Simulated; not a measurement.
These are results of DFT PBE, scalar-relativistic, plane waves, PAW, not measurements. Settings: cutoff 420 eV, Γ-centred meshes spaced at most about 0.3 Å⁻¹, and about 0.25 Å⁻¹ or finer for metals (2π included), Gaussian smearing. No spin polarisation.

All energies are static (0 K, no zero-point motion).

Two forms of NbWS4 were relaxed alike.

A.

```
Nb W S
1.0
     3.26675    0.00000    0.00000
    -1.63338    2.82909    0.00000
     0.00000    0.00000   13.96024
Nb W S
1 1 4
Cartesian
  0.0000 0.0000 6.9801
  0.0000 0.0000 0.0000
  1.6334 0.9430 1.5427
  1.6334 0.9430 12.4176
  0.0000 1.8861 5.3914
  0.0000 1.8861 8.5689
```

B.

```
Nb W S
1.0
     3.26670    0.00000    0.00000
    -1.63335    2.82905    0.00000
     0.00000    0.00000   13.75995
Nb W S
1 1 4
Cartesian
  0.0000 0.0000 0.0000
  1.6334 0.9430 6.8800
  0.0000 0.0000 8.4226
  1.6334 0.9430 12.1710
  1.6334 0.9430 1.5890
  0.0000 0.0000 5.3374
```

**Question.** Which is lower in energy, and by how much?

**Answer.** They are level within the accuracy (under 1 meV/atom apart). A has space group P-6m2 (No. 187), 21.5 Å³/atom and no gap on its mesh; B has Nb and W ordered on 2H molybdenite sites, space group P-6m2 (No. 187), 21.2 Å³/atom and no gap. Counting S atoms around Nb and W (those within 1.25 times the shortest such distance or 1.15 times the sum of covalent radii), A and B both have Nb 6, W 6. Both come from invented guesses. The lowest form computed isn't among them: it has space group Pm (No. 6), 21.1 Å³/atom and lies 10 meV/atom below the best shown.

The k mesh leaves some 4 meV/atom of noise in the energy of each metallic cell. No dispersion correction is applied, so the spacing and binding between layers, chains or molecules are poorly described (P-6m2 at 21.5 Å³/atom, P-6m2 at 21.2 Å³/atom), and this can change margins and order among such cells. These runs have no spin–orbit coupling, which can matter for W. In P-6m2 at 21.5 Å³/atom, P-6m2 at 21.2 Å³/atom an odd number of electrons in the primitive cell allows no gap without spin; a larger cell or a magnetic state could open one. A magnetic state wasn't ruled out in cells without spin, among them P-6m2 at 21.5 Å³/atom, P-6m2 at 21.2 Å³/atom. Cells relaxed within their symmetry can be saddle points. Some types were kept out of the candidates beforehand, so the set may lack a known form.
